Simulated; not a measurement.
An input:

```yaml
crystal:
  lattice:
    - [2.6940739632, 0.0, 0.0]
    - [-1.3470369816, 2.3331364918, 0.0]
    - [0.0, 0.0, 4.3994227819]
  atoms:
    - { symbol: V, position: [0.3333333333, 0.6666666667, 0.25] }
    - { symbol: V, position: [0.6666666667, 0.3333333333, 0.75] }
hamiltonian:
  xc: revpbe
  pseudopotentials:
    kind: paw
    paw:
      V: "pseudopotentials/V.paw"
basis:
  ecutwfc: 420
  fft_grid_basis: typed
kpoints:
  mp_grid: { grid: [13, 13, 7], shift: [0, 0, 0] }
magnetization:
  spin_polarized: false
scf:
  occupations: { method: fermi_dirac, width: 0.1 }
relax:
  max_steps: 60
  f_tol: 0.01
  cell: {}
```

and its output:

```
Engine: dft, aarch64-unknown-linux-gnu
Pseudopotentials: kind: paw
Pseudopotential: V, paw, valence charge 13, recommended cutoff 420 eV (normal) 
Functional definition: revPBE
  parameter kappa = 1.245
  parameter beta = 0.06672455060314922
  exchange = pbe_x(kappa = kappa, mu = beta*pi^2/3)
  correlation = pbe_c(beta = beta)
Crystal: 2 atoms, lattice volume = 27.653 Å³
Basis set: ecut = 420 eV, 549 PW (Γ), exchange–correlation on 40×40×60 points (8 copies of the dense FFT grid, shifted against one another)
Bands: 17, of which v1, the nominal top of the filled ones, is band 13 counted from 1 (12 counted from 0)
Symmetry: 24 space group operations
Space group: P63/mmc (ITA 194), of the structure as read, at distance tolerance 3.0e-5 Å
k-points: 84 of 1183
Non-local potential: V, projectors of the file, l = 0: 3, l = 1: 2, l = 2: 3, l = 3: 1
PAW form: soft (Blöchl's): semilocal exchange-correlation on the pseudo side does not see the compensation charge
PAW frozen core: V, regenerated for the run's functional, and the local potential with it (the file was generated under x = pbe(κ = 0.804, μ = 0.2195149727645171), c = pbe(β = 0.06672455060314922))
PAW one-centre angular grid: V, 590 points (default); XC on 64 Gauss nodes
Initial density: superposition of atomic densities (neutral atoms: chi_scale 0, normalization atom), corrected by the library's trained network
Initial wavefunctions: pseudopotential atomic-orbital guess
Functional: x = revpbe(κ = 1.245, μ = 0.2195149727645171), c = pbe(β = 0.06672455060314922)
SCF iter   1: F=—  HF=-5830.619753 eV  |F-HF|=—  |Δ(HF+E_count)|=         —  Δρ=7.11e-3  dr2=8.84e-3  ethr=1.77e-3  ⟨swp⟩=3.7  Hψ=5185  notcnv=0
SCF iter   2: F=—  HF=-5830.617778 eV  |F-HF|=—  |Δ(HF+E_count)|=   1.97e-3  Δρ=3.01e-3  dr2=1.65e-3  ethr=3.40e-5  ⟨swp⟩=1.1  Hψ=2105  notcnv=0
SCF iter   3: F=—  HF=-5830.617430 eV  |F-HF|=—  |Δ(HF+E_count)|=   3.47e-4  Δρ=4.04e-4  dr2=1.40e-5  ethr=6.36e-6  ⟨swp⟩=2.1  Hψ=1870  notcnv=0
SCF iter   4: F=—  HF=-5830.617359 eV  |F-HF|=—  |Δ(HF+E_count)|=   7.14e-5  Δρ=5.49e-5  dr2=2.61e-7  ethr=5.37e-8  ⟨swp⟩=3.0  Hψ=2973  notcnv=0
SCF iter   5: F=—  HF=-5830.617359 eV  |F-HF|=—  |Δ(HF+E_count)|=   2.05e-7  Δρ=2.77e-5  dr2=1.43e-7  ethr=1.00e-9  ⟨swp⟩=2.0  Hψ=2559  notcnv=0
SCF iter   6: F=-5830.617359 eV  HF=-5830.617359 eV  |F-HF|=1.58e-9  |Δ(HF+E_count)|=   3.69e-8  Δρ=3.50e-6  dr2=2.71e-9  ethr=3.85e-10  ⟨swp⟩=3.2  Hψ=4098  notcnv=0
SCF 1 converged in 6 iterations: F = -5830.617359 eV  dr2 = 2.71e-9
relax step   1: F+E_penalty+E_count = -5830.61735892 eV  Δ(F+E_penalty+E_count) = +0.000e0 eV  max|allowed force component| = 2.591e-16 eV/Å  Δτ_max = 0.0000 Å  P = +3.907 GPa  Ω = 27.653 Å³  (6 SCF iters, dr2 threshold 1.00e-7 eV, accepted)
...
iter 4 did not close the SCF: its close was put off for the readings that it lacked (scf_convergence_deferred on its scf_iter line)
SCF iter   4: F=-5830.683883 eV  HF=-5830.683883 eV  |F-HF|=4.55e-12  |Δ(HF+E_count)|=  3.01e-10  Δρ=2.66e-7  dr2=9.83e-12  ethr=1.47e-12  ⟨swp⟩=2.3  Hψ=2127  notcnv=0
iter 5 did not close the SCF: its close was put off for the readings that it lacked (scf_convergence_deferred on its scf_iter line)
SCF iter   5: F=-5830.683883 eV  HF=-5830.683883 eV  |F-HF|=1.82e-12  |Δ(HF+E_count)|=  1.82e-12  Δρ=1.11e-7  dr2=1.27e-12  ethr=1.00e-12  ⟨swp⟩=1.0  Hψ=1428  notcnv=0
iter 6 did not close the SCF: its close was put off for the readings that it lacked (scf_convergence_deferred on its scf_iter line)
SCF iter   6: F=-5830.683883 eV  HF=-5830.683883 eV  |F-HF|=1.82e-12  |Δ(HF+E_count)|=  2.73e-12  Δρ=4.33e-8  dr2=1.76e-13  ethr=1.00e-12  ⟨swp⟩=1.0  Hψ=1428  notcnv=0
iter 7 did not close the SCF: its close was put off for the readings that it lacked (scf_convergence_deferred on its scf_iter line)
SCF iter   7: F=-5830.683883 eV  HF=-5830.683883 eV  |F-HF|=0.00e0  |Δ(HF+E_count)|=  1.82e-12  Δρ=1.37e-9  dr2=2.21e-16  ethr=1.00e-12  ⟨swp⟩=1.0  Hψ=1428  notcnv=0
SCF iter   8: F=-5830.683883 eV  HF=-5830.683883 eV  |F-HF|=0.00e0  |Δ(HF+E_count)|=  1.82e-12  Δρ=3.72e-10  dr2=1.25e-17  ethr=1.00e-12  ⟨swp⟩=1.5  Hψ=3262  notcnv=0
SCF 9 converged in 8 iterations: F = -5830.683883 eV  dr2 = 1.25e-17
relax step   9: F+E_penalty+E_count = -5830.68388329 eV  Δ(F+E_penalty+E_count) = -6.090e-6 eV  max|allowed force component| = 1.226e-16 eV/Å  Δτ_max = 0.0000 Å  P = +0.004 GPa  Ω = 28.222 Å³  stress off target by 9.22e-3 GPa  SCF on the basis re-selected at this cell (its energy is not comparable with the rows above)  (8 SCF iters)
basis re-selected at this cell: Δ(F+E_penalty+E_count) = -6.090e-6 eV, ΔP = -0.000 GPa vs the last step (what re-selecting the basis moved, of the pressure what is left beyond the Pulay correction that the steps carried, after the strain that the cell walked since its last selection, with what the two solves' SCF thresholds leave and, on support functions, any second-order correction that the steps lacked; it is no measure of the basis error at this ecutwfc). This SCF's stress stands 9.22e-3 GPa from its target on what of the cell is left free (relax.cell.stress_tol is 5.00e-2 GPa) and its largest allowed force component is 1.23e-16 eV/Å (relax.f_tol is 1.00e-2 eV/Å): within both
SCF converged after 8 iterations
Free energy (F): -5830.683883 eV
Harris-Foulkes:  -5830.683883 eV  (|F-HF|=0.00e0)
Internal energy: -5830.564640 eV  (E = F + TS)
E sigma→0 (E₀):  -5830.624262 eV
Entropy (-TS):   -0.119243 eV (-59.621 meV/atom)
Fermi energy:    16.087172 eV
--- Per-component energies (eV) ---
  E_band       = -309.232049
  E_kinetic    = 671.072780
  E_local      = -1860.948555  (includes V_loc(G=0)·N_el)
  E_nonlocal   = -92.368096
  E_hartree    = 848.683672
  E_xc         = -260.514474
  E_vxc        = -329.781659  (∫ρ·V_xc dr)
  E_paw        = -2231.457327  (= ΣΔE_a)
  E_vpaw       = -394.574376  (= ΣTr[D̂ρ^β])
  E_aug_tail   = 0.000513  (compensation charges beyond the density's cutoff)
  E_ewald      = -2904.958487
  E_core_change = -0.074666  (= ΣΔE_core)
  E_smearing   = -0.119243  (= −TS)
  E_closure    = 0.000000  (closes the sum)
  Σ components = -5830.683883   (vs F -5830.683883, Δ=0.00e0)
--- Forces (eV/Å), atoms counted from 1 ---
  atom   1  V     -0.00000000    -0.00000000     0.00000000
  atom   2  V      0.00000000     0.00000000    -0.00000000
  max |Σ_I F_I| component: 1.39e-17 eV/Å
--- Stress (GPa, compression-positive) ---
        0.001736      -0.000000       0.000000
       -0.000000       0.001736       0.000000
        0.000000       0.000000       0.009219
  P = ⅓ Tr σ = 0.0042 GPa (0.042 kbar)
--- Relaxed structure (7 steps of the walk, 7 accepted, 2 SCFs on fresh bases) ---
  F+E_penalty+E_count = -5830.68388329 eV   max|allowed force component| = 1.226e-16 eV/Å   (the final SCF, on the basis selected at the relaxed cell)
  cell:  # Å, volume = 28.2218 Å³
    - [2.6318171183921977, -2.2877414982822973e-33, -2.3083957449050214e-18]
    - [-1.3159085591960988, 2.279220482642401, 1.1541978724525095e-18]
    - [-3.7696102514294826e-18, -2.0547350266820178e-33, 4.704809993350055]
  atoms:
    - { symbol: V, position: [0.3333333333333333, 0.6666666666666666, 0.24999999999999997] }
    - { symbol: V, position: [0.6666666666666666, 0.3333333333333333, 0.75] }
```

Cost: the revPBE relaxation behind this (2 atoms in its input) took 7.2 s of wall time on 2 threads of Arm Neoverse V2. The host was shared, so the time is rough. The program was a development build.
